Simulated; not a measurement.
Below is a relaxed structure of BeZn4O3. The cell was found from a structure generator's guess, not taken from experiment.

Computed with DFT PBE, scalar-relativistic, plane waves, PAW. Cutoff 420 eV, Γ-centred mesh, Gaussian smearing, no spin polarisation.

```
CELL_PARAMETERS angstrom
2.79825 1.61557 4.42111
-2.79825 1.61557 4.42111
0.00000 -3.23114 4.42111
ATOMIC_POSITIONS crystal
Be 0.56472 0.56472 0.56472
Zn 0.87155 0.36786 0.87155
Zn 0.87155 0.87155 0.36786
Zn 0.36786 0.87155 0.87155
Zn 0.19576 0.19576 0.19576
O 0.44365 0.90632 0.44365
O 0.44365 0.44365 0.90632
O 0.90632 0.44365 0.44365
```

The zero of energy is the elements' standard structures at the same level (O₂ as a molecule); no fitted shifts are applied.

Question: What space group does it have?

Answer: R3m (No. 160). Conventional cell: a = 5.596 Å, c = 13.263 Å. Be has 3 O at 1.56 Å; around Zn on a site of symmetry m lie 2 O at 2.10 Å; Zn on a site of symmetry 3m is surrounded by 3 O at 1.96 Å; O has 1 Be at 1.56 Å, 1 Zn at 1.96 Å and 2 Zn at 2.10 Å.

Question: What is its formation energy per atom?

Answer: −0.961 eV/atom.

Question: Is it a metal?

Answer: No, the gap on the 12×12×12 mesh is 0.23 eV.

The last run used a 12×12×12 mesh for its 8-atom cell and Gaussian smearing of 0.02 eV. Kohn–Sham gaps at this level usually fall short of measured ones. Small gaps are read on the mesh alone, and bands can cross between its points. A structure relaxed within its symmetry needn't be a true minimum. Another cell of the same search, in P3m1, lies 262 meV/atom lower, so this cell isn't the stable form at this level.

Run times: 3 of the runs behind this (PBE cell relaxation; inputs of 8 atoms) took 94 s to 9.5 min of wall time each, on one thread of AMD EPYC 7R43 (Zen 3). Launch command: `dft run input.yaml --threads 1 --pin off --max-ram 2560MiB --backend cpu --events-out ev --progress --plain --runs-dir out`. The hosts were shared with other jobs. The program was a development build.
